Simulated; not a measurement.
Input

```yaml
crystal:
  lattice:
    - [0.0, 2.5930166304, 2.5930166304]
    - [2.5930166304, 0.0, 2.5930166304]
    - [2.5930166304, 2.5930166304, 0.0]
  atoms:
    - { symbol: Ni, position: [0.125, 0.125, 0.125] }
    - { symbol: Ni, position: [0.875, 0.875, 0.875] }
hamiltonian:
  xc: blyp
  pseudopotentials:
    kind: paw
    paw:
      Ni: "pseudopotentials/Ni.paw"
basis:
  ecutwfc: 420
  fft_grid_basis: typed
kpoints:
  mp_grid: { grid: [17, 17, 17], shift: [0, 0, 0] }
magnetization:
  spin_polarized: false
scf:
  occupations: { method: fermi_dirac, width: 0.1 }
```

Output

```
Engine: dft, x86_64-unknown-linux-gnu
Pseudopotentials: kind: paw
Pseudopotential: Ni, paw, valence charge 18, recommended cutoff 420 eV (normal) 
Functional definition: BLYP
  parameter beta = 0.0042
  parameter a = 0.04918
  parameter b = 0.132
  parameter c = 0.2533
  parameter d = 0.349
  exchange = b88_x(beta = beta)
  correlation = lyp_c(a = a, b = b, c = c, d = d)
Crystal: 2 atoms, lattice volume = 34.870 Å³
Basis set: ecut = 420 eV, 701 PW (Γ), exchange–correlation on 50×50×50 points (8 copies of the dense FFT grid, shifted against one another)
Bands: 22, of which v1, the nominal top of the filled ones, is band 18 counted from 1 (17 counted from 0)
Symmetry: 48 space group operations
Space group: Fd-3m (ITA 227), of the structure as read, at distance tolerance 3.3e-5 Å
k-points: 165 of 4913
Non-local potential: Ni, projectors of the file, l = 0: 3, l = 1: 2, l = 2: 3, l = 3: 1
PAW form: soft (Blöchl's): semilocal exchange-correlation on the pseudo side does not see the compensation charge
PAW frozen core: Ni, regenerated for the run's functional, and the local potential with it (the file was generated under x = pbe(κ = 0.804, μ = 0.2195149727645171), c = pbe(β = 0.06672455060314922))
PAW one-centre angular grid: Ni, 590 points (default); XC on 64 Gauss nodes
Initial density: superposition of atomic densities (neutral atoms: chi_scale 0, normalization atom), corrected by the library's trained network
Initial wavefunctions: pseudopotential atomic-orbital guess
Functional: x = b88, c = lyp
SCF iter   1: F=—  HF=-11694.800225 eV  |F-HF|=—  |Δ(HF+E_count)|=         —  Δρ=2.57e-2  dr2=1.84e-1  ethr=1.77e-3  ⟨swp⟩=5.5  Hψ=13943  notcnv=0
SCF iter   2: F=—  HF=-11694.825094 eV  |F-HF|=—  |Δ(HF+E_count)|=   2.49e-2  Δρ=4.31e-2  dr2=3.38e-1  ethr=5.12e-4  ⟨swp⟩=2.0  Hψ=7150  notcnv=0
SCF iter   3: F=—  HF=-11694.776731 eV  |F-HF|=—  |Δ(HF+E_count)|=   4.84e-2  Δρ=1.40e-2  dr2=3.27e-2  ethr=5.12e-4  ⟨swp⟩=2.0  Hψ=5808  notcnv=0
SCF iter   4: F=—  HF=-11694.772470 eV  |F-HF|=—  |Δ(HF+E_count)|=   4.26e-3  Δρ=1.68e-3  dr2=5.19e-4  ethr=9.09e-5  ⟨swp⟩=2.5  Hψ=6491  notcnv=0
SCF iter   5: F=—  HF=-11694.772425 eV  |F-HF|=—  |Δ(HF+E_count)|=   4.43e-5  Δρ=4.54e-5  dr2=5.22e-7  ethr=1.44e-6  ⟨swp⟩=2.3  Hψ=5919  notcnv=0
SCF iter   6: F=—  HF=-11694.772417 eV  |F-HF|=—  |Δ(HF+E_count)|=   8.71e-6  Δρ=6.71e-6  dr2=7.09e-9  ethr=2.78e-10  ⟨swp⟩=3.7  Hψ=10228  notcnv=0
SCF iter   7: F=-11694.772417 eV  HF=-11694.772417 eV  |F-HF|=1.28e-9  |Δ(HF+E_count)|=   1.18e-8  Δρ=2.45e-6  dr2=1.09e-9  ethr=1.97e-11  ⟨swp⟩=1.1  Hψ=10717  notcnv=0
SCF 1 converged in 7 iterations: F = -11694.772417 eV  dr2 = 1.09e-9
SCF converged after 7 iterations
Free energy (F): -11694.772417 eV
Harris-Foulkes:  -11694.772417 eV  (|F-HF|=1.28e-9)
Internal energy: -11694.553617 eV  (E = F + TS)
E sigma→0 (E₀):  -11694.663017 eV
Entropy (-TS):   -0.218800 eV (-109.400 meV/atom)
Fermi energy:    9.925056 eV
--- Per-component energies (eV) ---
  E_band       = -848.083497
  E_kinetic    = 564.567697
  E_local      = -9050.123044  (includes V_loc(G=0)·N_el)
  E_nonlocal   = 1268.917383
  E_hartree    = 3818.909958
  E_xc         = -163.366033
  E_vxc        = -209.713415  (∫ρ·V_xc dr)
  E_paw        = -3287.369795  (= ΣΔE_a)
  E_vpaw       = -1059.556675  (= ΣTr[D̂ρ^β])
  E_aug_tail   = 0.000696  (compensation charges beyond the density's cutoff)
  E_ewald      = -4846.098152
  E_core_change = 0.007674  (= ΣΔE_core)
  E_smearing   = -0.218800  (= −TS)
  E_closure    = 0.000000  (closes the sum)
  Σ components = -11694.772417   (vs F -11694.772417, Δ=0.00e0)
```

The run behind this (2 atoms in its input) needed 5.9 s of wall time on 2 threads of AMD EPYC 7R43 (Zen 3). The host was shared, and the program was a development build.
